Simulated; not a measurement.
# CsI (CsCl type): bands and what follows from them, part 2 of 2

What do the bands of CsI (CsCl type) imply? The runs give effective masses and transport coefficients.

DFT r²SCAN with spin–orbit coupling, plane waves, PAW.

## Step 5: States of the whole zone by energy, transport at constant relaxation time

Input file input.yaml:

```yaml
crystal:
  lattice:
    - [4.5667002916, 0.0, 0.0]
    - [0.0, 4.5667002916, 0.0]
    - [0.0, 0.0, 4.5667002916]
  atoms:
    - { symbol: Cs, position: [0.0, 0.0, 0.0] }
    - { symbol: I, position: [0.5, 0.5, 0.5] }
basis:
  ecutwfc: 500
  ecutrho_ratio: 4
kpoints:
  mp_grid: { grid: [6, 6, 6] }
hamiltonian:
  xc: r2scan
scf:
  occupations: { method: gaussian, width: 0.05 }
output:
  forces: true
  stress: true
  eigenvalues: true
  populations: true
  states_by_energy: { minimum_broadening: 0.05 }
magnetization:
  noncollinear: true
  spin_orbit: true
```

Launch:

```console
$ dft run input.yaml --threads 4 --pin off --max-ram 9216MiB --backend cpu --events-out ev --progress --plain --runs-dir out
```

The program printed:

```text
Warning: RAYON_NUM_THREADS=4 ignored (pool sized by the plan → 4); use --threads N
Engine: dft, aarch64-unknown-linux-gnu
Pseudopotentials: kind: paw_fr
Pseudopotential: Cs, paw_fr, valence charge 9, recommended cutoff 500 eV (meta_gga), Cs.paw#standard-fr
Pseudopotential: I, paw_fr, valence charge 17, recommended cutoff 500 eV (meta_gga), I.paw#standard-fr
Functional definition: r2SCAN
  parameter k0 = 0.174
  parameter k1 = 0.065
  parameter a1 = 4.9479
  exchange = r2scan_x(k0 = k0, k1 = k1, a1 = a1)
  correlation = r2scan_c
non-collinear run that drives no moment, with spin-orbit: no starting moment large enough to seed its density (crystal.atoms[].spin), no starting occupations that ask for one, no magnetisation constraint and no magnetic field, so the semilocal B_xc is pinned to zero
Crystal: 2 atoms, lattice volume = 95.237 Å³
Basis set: ecut = 500 eV, 2469 PW (Γ), exchange–correlation on 144×144×144 points (64 copies of the dense FFT grid, shifted against one another)
Bands: 34, of which v1, the nominal top of the filled ones, is band 26 counted from 1 (25 counted from 0)
Symmetry: 48 space group operations + 48 with time reversal
Magnetic group: BNS 221.93 (UNI 1595), of the structure as read, at distance tolerance 4.6e-5 Å
k-points: 20 of 216
Projection manifold: j_resolved (fully-relativistic pseudo-atomic orbitals)
Non-local potential: Cs, projectors of the file, l = 0: 3, l = 1: 4, l = 2: 4, l = 3: 4
Non-local potential: I, projectors of the file, l = 0: 2, l = 1: 4, l = 2: 4, l = 3: 4
PAW form: soft (Blöchl's): semilocal exchange-correlation on the pseudo side does not see the compensation charge
PAW frozen core: Cs, regenerated for the run's functional (the file was generated under x = pbe(κ = 0.804, μ = 0.2195149727645171), c = pbe(β = 0.06672455060314922))
PAW frozen core: I, regenerated for the run's functional (the file was generated under x = pbe(κ = 0.804, μ = 0.2195149727645171), c = pbe(β = 0.06672455060314922))
PAW one-centre angular grid: Cs, 302 points (default); XC on 160 Gauss nodes
PAW one-centre angular grid: I, 590 points (default); XC on 283 of its mesh's 2799 points in the sphere
Initial density: superposition of atomic densities (chi_scale 0.1, normalization cell, long waves kept (reshape's long-wave potential 0.00 eV rms))
Initial wavefunctions: pseudopotential atomic-orbital guess
Functional: x = r2scan, c = r2scan; τ floored in thin density (d = 2e-4 eV/Å³)
SCF iter   1: F=—  HF=-13193.605837 eV  |F-HF|=—  |Δ(HF+E_count)|=         —  Δρ=3.25e-2  dr2=2.42e0  dr2_τ=1.57e-3  dr2_m=0.00e0 (ungated)  ethr=3.10e-3  |M|=0.00e0 ∫|m|=0.00e0 μB  |m|>n=0.0e0 m-floor=0.0e0 τ_xc=0.0e0  β_m=0.30  ⟨swp⟩=11.8  Hψ=2358  notcnv=0  defer=2
preconditioner: auto → Resta (q_TF=auto, 2.197 Å⁻¹)  ε∞=2.6  [insulator: Δε(μ)=2.784 eV  Ē_g=11.204 eV  σ=0.050 eV  W_gap=1.00  n_scr=18 (ndim 8)  ℏωp=14.2 eV  f_vac=0.000  D(μ)=0.00/eV (n_scr^D=0)  ε∞_Penn≈2.6]
spin=Noncollinear: Resta preconditioning applied to the charge; magnetization (m_x, m_y, m_z) channels mix plain (no charge-response kernel on spin).
SCF iter   2: F=—  HF=-13192.995257 eV  |F-HF|=—  |Δ(HF+E_count)|=   6.11e-1  Δρ=2.00e-2  dr2=9.18e-1  dr2_τ=4.76e-4  dr2_m=0.00e0 (ungated)  ethr=3.10e-3  |M|=0.00e0 ∫|m|=0.00e0 μB  |m|>n=0.0e0 m-floor=0.0e0 τ_xc=0.0e0  β_m=0.53  ⟨swp⟩=3.5  Hψ=675  notcnv=0  defer=50
SCF iter   3: F=—  HF=-13192.649048 eV  |F-HF|=—  |Δ(HF+E_count)|=   3.46e-1  Δρ=3.31e-3  dr2=1.75e-2  dr2_τ=5.31e-5  dr2_m=0.00e0 (ungated)  ethr=3.10e-3  |M|=0.00e0 ∫|m|=0.00e0 μB  |m|>n=0.0e0 m-floor=0.0e0 τ_xc=0.0e0  β_m=0.72  ⟨swp⟩=4.6  Hψ=754  notcnv=0  defer=50
SCF iter   4: F=—  HF=-13192.650810 eV  |F-HF|=—  |Δ(HF+E_count)|=   1.76e-3  Δρ=9.78e-4  dr2=1.24e-3  dr2_τ=7.23e-6  dr2_m=0.00e0 (ungated)  ethr=6.74e-5  |M|=0.00e0 ∫|m|=0.00e0 μB  |m|>n=0.0e0 m-floor=0.0e0 τ_xc=0.0e0  β_m=0.86  ⟨swp⟩=3.8  Hψ=675  notcnv=0  defer=50
SCF iter   5: F=—  HF=-13192.651334 eV  |F-HF|=—  |Δ(HF+E_count)|=   5.24e-4  Δρ=2.01e-4  dr2=4.48e-5  dr2_τ=7.20e-7  dr2_m=0.00e0 (ungated)  ethr=4.75e-6  |M|=0.00e0 ∫|m|=0.00e0 μB  |m|>n=0.0e0 m-floor=0.0e0 τ_xc=0.0e0  β_m=0.83  ⟨swp⟩=2.2  Hψ=564  notcnv=0  defer=52
SCF iter   6: F=—  HF=-13192.651365 eV  |F-HF|=—  |Δ(HF+E_count)|=   3.09e-5  Δρ=4.90e-5  dr2=2.20e-6  dr2_τ=1.94e-8  dr2_m=0.00e0 (ungated)  ethr=1.72e-7  |M|=0.00e0 ∫|m|=0.00e0 μB  |m|>n=0.0e0 m-floor=0.0e0 τ_xc=0.0e0  β_m=0.92  ⟨swp⟩=2.0  Hψ=574  notcnv=0  defer=52
SCF iter   7: F=-13192.651369 eV  HF=-13192.651369 eV  |F-HF|=2.96e-8  |Δ(HF+E_count)|=   4.05e-6  Δρ=6.63e-6  dr2=3.17e-8  dr2_τ=1.62e-9  dr2_m=0.00e0 (ungated)  ethr=3.85e-10  |M|=0.00e0 ∫|m|=0.00e0 μB  |m|>n=0.0e0 m-floor=0.0e0 τ_xc=0.0e0  ⟨swp⟩=14.4  Hψ=2208  notcnv=0
SCF 1 converged in 7 iterations: F = -13192.651369 eV  dr2 = 3.17e-8
NSCF: frozen V_eff on 8 k-points
SCF converged after 7 iterations
Magnetization: |M| = 0.0000 μB,  M = (+0.0000, +0.0000, +0.0000) μB
Absolute magnetization: 0.0000 μB (∫|m|)
  site 0: m = (+0.0000, +0.0000, +0.0000) μB, |m| = 0.0000 μB  (R = 1.63 Å)
  site 1: m = (+0.0000, +0.0000, +0.0000) μB, |m| = 0.0000 μB  (R = 1.63 Å)
Free energy (F): -13192.651369 eV
Harris-Foulkes:  -13192.651369 eV  (|F-HF|=2.96e-8)
Internal energy: -13192.651369 eV  (E = F + TS)
E sigma→0 (E₀):  -13192.651369 eV
Fermi energy:    6.106070 eV
--- Per-component energies (eV) ---
  E_band       = -453.415396
  E_kinetic    = 332.023632
  E_local      = -2447.891796  (includes V_loc(G=0)·N_el)
  E_nonlocal   = -60.017870
  E_hartree    = 1217.811534
  E_xc         = -284.378587
  E_vxc        = -278.526056  (∫ρ·V_xc dr)
  E_paw        = -9908.343578  (= ΣΔE_a)
  E_vpaw       = -449.510460  (= ΣTr[D̂ρ^β])
  E_aug_tail   = -0.000033  (compensation charges beyond the density's cutoff)
  E_vtau       = 14.888267  (kinetic-family band-sum trace: ∫τ·v_τ [+ j·A + Jᵃ·Aᵃ] dr)
  E_ewald      = -2041.989978
  E_core_change = 0.135307  (= ΣΔE_core)
  E_smearing   = -0.000000  (= −TS)
  E_closure    = -0.000000  (closes the sum)
  Σ components = -13192.651369   (vs F -13192.651369, Δ=0.00e0)
--- Forces (eV/Å), atoms counted from 1 ---
  atom   1  Cs     0.00000000     0.00000000     0.00000000
  atom   2  I      0.00000000    -0.00000000     0.00000000
  max |Σ_I F_I| component: 6.73e-29 eV/Å
--- Stress (GPa, compression-positive) ---
        0.381221      -0.000000       0.000000
        0.000000       0.381221       0.000000
        0.000000       0.000000       0.381221
  P = ⅓ Tr σ = 0.3812 GPa (3.812 kbar)
--- Band table (eV; the first three rows and the last of 20) ---
  k-point 0: bands = ["-41.0311", "-41.0311", "-41.0311", "-41.0311", "-39.3201", "-39.3201", "-39.3188", "-39.3188", "-39.3188", "-39.3188", "-17.2319", "-17.2319", "-7.2611", "-7.2611", "-4.7214", "-4.7214", "-3.1044", "-3.1044", "-3.1044", "-3.1044", "2.8760", "2.8760", "3.9158", "3.9158", "3.9158", "3.9158", "8.2960", "8.2960", "8.3005", "8.3005", "8.3005", "8.3005", "12.0806", "12.0806"]
  k-point 1: bands = ["-41.0311", "-41.0311", "-41.0311", "-41.0311", "-39.3201", "-39.3201", "-39.3188", "-39.3188", "-39.3187", "-39.3187", "-17.2254", "-17.2254", "-7.2655", "-7.2655", "-4.7188", "-4.7188", "-3.1280", "-3.1280", "-3.0863", "-3.0863", "2.6988", "2.6988", "3.6065", "3.6065", "3.8734", "3.8734", "8.4701", "8.4701", "8.7786", "8.7786", "9.0075", "9.0075", "11.9751", "11.9751"]
  k-point 2: bands = ["-41.0311", "-41.0311", "-41.0311", "-41.0311", "-39.3201", "-39.3201", "-39.3188", "-39.3188", "-39.3187", "-39.3187", "-17.2122", "-17.2122", "-7.2771", "-7.2771", "-4.7109", "-4.7109", "-3.1647", "-3.1647", "-3.0495", "-3.0495", "2.2286", "2.2286", "3.3064", "3.3064", "3.7860", "3.7860", "8.9378", "8.9378", "9.9674", "9.9674", "10.3348", "10.3348", "11.7041", "11.7041"]
  k-point 19: bands = ["-41.0310", "-41.0310", "-41.0310", "-41.0310", "-39.3201", "-39.3201", "-39.3186", "-39.3186", "-39.3186", "-39.3186", "-17.1600", "-17.1600", "-6.9664", "-6.9664", "-4.9282", "-4.9282", "-3.3785", "-3.3785", "-3.3785", "-3.3785", "1.8337", "1.8337", "2.5970", "2.5970", "2.5970", "2.5970", "11.1481", "11.1481", "11.5666", "11.5666", "11.5666", "11.5666", "11.9706", "11.9706"]
--- Löwdin populations: 2 sites ---
  site symbol       q [e]
     0     Cs      8.2621
     1      I     17.6679
  spilling = 0.002692 (of n_electrons = 26.000000)
```

It took 6.2 min on 4 threads of Arm Neoverse V1, shared host; peak memory 1.6 GiB.

Result: volume 47.619 Å³/atom, pressure 0.38 GPa, mesh gap 4.38 eV.

A script then sums the file of states by energy over Fermi windows, for rigid-band transport at a constant relaxation time τ. Negative carriers are holes, and the chemical potential counts from the run's Fermi level:

```csv
T (K),electrons added (10¹⁹ cm⁻³),chemical potential (eV),σ/τ xx (10²⁰/Ω m s),Seebeck xx (μV/K),Lorenz xx (10⁻⁸ V²/K²)
600,1,2.085,0.00544,-412,2.14
600,-1,-1.987,0.00129,581,1.97
600,10,2.221,0.054,-226,2.20
600,-10,-2.108,0.0128,386,1.95
600,100,2.456,0.519,-91,2.24
600,-100,-2.243,0.118,210,1.82
900,1,1.974,0.00533,-479,2.11
900,-1,-1.817,0.00109,639,1.38
900,10,2.165,0.053,-287,2.12
900,-10,-1.997,0.0109,441,1.38
900,100,2.437,0.51,-127,2.12
900,-100,-2.188,0.104,250,1.33
```

## Step 6: What came out

What follows sums up all 2 parts.

| quantity | value |
| --- | --- |
| gap | 4.38 eV on the path |
| mass at the valence edge, x y z | 4.36 4.36 4.36 |
| mass at the conduction edge, x y z | 0.29 0.29 0.29 |
| largest S²σ/τ along x | at 900 K with 100 × 10¹⁹ cm⁻³ electrons, S = -127 μV/K |

What this shows: The gap on the path is direct, 4.38 eV, with the valence top at Γ and the conduction bottom at Γ. It is the Kohn-Sham gap of a semilocal functional; such gaps usually fall short of measured ones. Electrons are lighter than the top holes: the harmonic means over x, y and z are 0.29 and 4.36. Among the cases computed, S²σ/τ along x is largest at 900 K for electron doping of 100 × 10¹⁹ cm⁻³. That is the edge of the range tried, not a located peak. The gap is the Kohn–Sham one, unshifted (where it is too small, thermally excited carriers are overstated). No dispersion term is included, so distances between weakly bound layers or units are the least certain numbers.
